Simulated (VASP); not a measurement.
# In3GaAs4 (Amm2) in VASP: a series of runs, part 2 of 2

VASP 6.6.1. Earlier steps stand in the parts before.

## (3) Relaxation of cell and atoms, PBEsol

This run uses another cell than the first one, of 26.83 Å³/atom, 1.024 times its volume.

Input file INCAR:

```
  PREC = Accurate
  ENCUT = 600
  EDIFF = 1E-7
  ISMEAR = 0
  SIGMA = 0.03
  LREAL = False
  LASPH = True
  NELM = 80
  ALGO = Normal
  ISIF = 3
  LWAVE = False
  LCHARG = False
  GGA = PS
  IBRION = 2
  NSW = 90
  EDIFFG = -0.005
  LUSENCCL = False
```

Input file KPOINTS:

```
regular mesh
0
Gamma
  6 6 6
```

Input file POSCAR:

```
In3GaAs4                                
1.0
   -5.9840252922      0.0028360306      5.9942122352
   -5.9811892616     -5.9811892616      0.0000000000
    0.0028360306     -5.9840252922      5.9942122352
  Ga              In              As            
     2     6     8
Direct
     0.9998842826741433    0.5001157173258567    0.9998842826741433
     0.9998842826741433    0.0001157173258569    0.9998842826741433
     0.0011096968400845    0.4999235674334750    0.4990431682929655
     0.0011096968400845    0.9999235674334750    0.4990431682929655
     0.4990431682929655    0.4999235674334750    0.0011096968400845
     0.4990431682929655    0.9999235674334750    0.0011096968400845
     0.4992681216584227    0.5007318783415775    0.4992681216584227
     0.4992681216584227    0.0007318783415774    0.4992681216584227
     0.1154710332337596    0.1345289667662404    0.1154710332337596
     0.1154710332337596    0.6345289667662406    0.1154710332337596
     0.1199306735808031    0.1199186425502139    0.6402320413187691
     0.1199306735808031    0.6199186425502139    0.6402320413187691
     0.6402320413187691    0.1199186425502139    0.1199306735808030
     0.6402320413187691    0.6199186425502139    0.1199306735808030
     0.6250609824010526    0.1249390175989476    0.6250609824010526
     0.6250609824010526    0.6249390175989474    0.6250609824010526
```

Potentials or basis: VASP PAW PBE potentials, release 64 (Ga_d, In_d, As).

On the command line:

```
> cat potpaw_PBE.64/Ga_d/POTCAR potpaw_PBE.64/In_d/POTCAR potpaw_PBE.64/As/POTCAR > POTCAR
> mpirun -np 1 vasp_std > vasp.out
```

OUTCAR:

```text
PREC = Accurate
   ENCUT = 600
   EDIFF = 1E-7
   ISMEAR = 0
   LREAL = False
   LASPH = True
   NELM = 80
   ISIF = 3
   GGA = PS
   IBRION = 2
   NSW = 90
   EDIFFG = -0.005

 ion  position               nearest neighbor table
   1  1.000  0.500  1.000-  12 2.49  14 2.49   9 2.53  10 2.53
   2  1.000  0.000  1.000-  11 2.49  13 2.49   9 2.53  10 2.53
   3  0.001  0.500  0.499-  16 2.60  12 2.63  11 2.63  10 2.65
   4  0.001  1.000  0.499-  15 2.60  11 2.63  12 2.63   9 2.65
   5  0.499  0.500  0.001-  16 2.60  14 2.63  13 2.63  10 2.65
[... 2342 lines left out ...]
  in kB       -0.0231717     -0.0231717      0.0474823     -0.0770937      0.0000000      0.0000000
  external PRESSURE =       0.0003797 kB  Pullay stress =       0.0000000 kB

 VOLUME and BASIS-vectors are now :
 -----------------------------------------------------------------------------
  energy-cutoff  :      600.00
  volume of cell :      429.29
      direct lattice vectors                 reciprocal lattice vectors
    -5.984025292  0.002836031  5.994212235    -0.083516215  0.083516215  0.083413797
    -5.981189262 -5.981189262  0.000000000    -0.083595415 -0.083595415 -0.083413797
     0.002836031 -5.984025292  5.994212235     0.083516215 -0.083516215  0.083413797

 POSITION                                       TOTAL-FORCE (eV/Angst)
 -----------------------------------------------------------------------------------
     -8.97178     -8.97178     11.98704        -0.000000      0.000000     -0.000218
     -5.98119     -5.98119     11.98704        -0.000000      0.000000     -0.000218
     -2.99536     -5.97642      2.99802         0.001323     -0.001323     -0.001807
     -5.98596     -8.96702      2.99802         0.001323     -0.001323     -0.001807
     -5.97642     -2.99536      2.99802        -0.001323      0.001323     -0.001807
     -8.96702     -5.98596      2.99802        -0.001323      0.001323     -0.001807
[... 8 lines left out ...]
     -4.48589     -4.48589      7.49350        -0.000000     -0.000000      0.001993
     -7.47649     -7.47649      7.49350        -0.000000     -0.000000      0.001993
 -----------------------------------------------------------------------------------
    total drift:                                0.000000      0.000001     -0.000327

  FREE ENERGIE OF THE ION-ELECTRON SYSTEM (eV)
  ---------------------------------------------------
  free  energy   TOTEN  =       -68.8340584782 eV

  energy  without entropy=      -68.8339764135  energy(sigma->0) =      -68.83401745

 reached required accuracy - stopping structural energy minimisation
```

CONTCAR:

```text
In3GaAs4
    1.000000000000000
    -5.9840252922000001    0.0028360306000000    5.9942122352000000
    -5.9811892616000000   -5.9811892616000000    0.0000000000000000
     0.0028360306000000   -5.9840252922000001    5.9942122352000000
  Ga              In              As
     2     6     8
Direct
     0.9998842826741452    0.5001157173258548    0.9998842826741452
     0.9998842826741452    0.0001157173258548    0.9998842826741452
     0.0011096968400821    0.4999235674334770    0.4990431682929639
     0.0011096968400821    0.9999235674334770    0.4990431682929639
     0.4990431682929639    0.4999235674334770    0.0011096968400821
     0.4990431682929639    0.9999235674334770    0.0011096968400821
[... 8 lines left out ...]
     0.6250609824010525    0.1249390175989475    0.6250609824010525
     0.6250609824010525    0.6249390175989475    0.6250609824010525

  0.00000000E+00  0.00000000E+00  0.00000000E+00
  0.00000000E+00  0.00000000E+00  0.00000000E+00
  0.00000000E+00  0.00000000E+00  0.00000000E+00
  0.00000000E+00  0.00000000E+00  0.00000000E+00
  0.00000000E+00  0.00000000E+00  0.00000000E+00
  0.00000000E+00  0.00000000E+00  0.00000000E+00
[... 8 lines left out ...]
  0.00000000E+00  0.00000000E+00  0.00000000E+00
  0.00000000E+00  0.00000000E+00  0.00000000E+00
```

It took 14 min on 1 × NVIDIA H100 80GB with 1 thread of AMD EPYC 7R13 (Zen 3), shared host; peak memory 2.6 GiB.

Results:

```yaml
Free_energy: -68.8341 eV
Pressure_after_relaxing: 0.0 GPa
Largest_force_after_relaxing: 0.003 eV/Å
Band_gap_on_the_k_mesh: 0.06 eV
```

Forces on the atoms (eV/Å):
```
Ga   0.000  0.000  0.000
Ga   0.000  0.000  0.000
In   0.001 -0.001 -0.002
In   0.001 -0.001 -0.002
In  -0.001  0.001 -0.002
In  -0.001  0.001 -0.002
In   0.000  0.000  0.002
In   0.000  0.000  0.002
As   0.000  0.000  0.003
As   0.000  0.000  0.003
As   0.001 -0.001 -0.002
As   0.001 -0.001 -0.002
As  -0.001  0.001 -0.002
As  -0.001  0.001 -0.002
As   0.000  0.000  0.002
As   0.000  0.000  0.002
```

Final structure:
```yaml
crystal:
  lattice:
    - [-5.98403, 0.00284, 5.99421]
    - [-5.98119, -5.98119, 0.00000]
    - [0.00284, -5.98403, 5.99421]
  atoms:
    - { symbol: Ga, position: [0.99988, 0.50012, 0.99988] }
    - { symbol: Ga, position: [0.99988, 0.00012, 0.99988] }
    - { symbol: In, position: [0.00111, 0.49992, 0.49904] }
    - { symbol: In, position: [0.00111, 0.99992, 0.49904] }
    - { symbol: In, position: [0.49904, 0.49992, 0.00111] }
    - { symbol: In, position: [0.49904, 0.99992, 0.00111] }
    - { symbol: In, position: [0.49927, 0.50073, 0.49927] }
    - { symbol: In, position: [0.49927, 0.00073, 0.49927] }
    - { symbol: As, position: [0.11547, 0.13453, 0.11547] }
    - { symbol: As, position: [0.11547, 0.63453, 0.11547] }
    - { symbol: As, position: [0.11993, 0.11992, 0.64023] }
    - { symbol: As, position: [0.11993, 0.61992, 0.64023] }
    - { symbol: As, position: [0.64023, 0.11992, 0.11993] }
    - { symbol: As, position: [0.64023, 0.61992, 0.11993] }
    - { symbol: As, position: [0.62506, 0.12494, 0.62506] }
    - { symbol: As, position: [0.62506, 0.62494, 0.62506] }
```

Caveat: the relaxation stopped at its first step, so nothing moved; the PAW data sets were made with another functional, which shifts forces and pressure a little; spin-orbit coupling is left out, which moves the levels of the heavy elements.
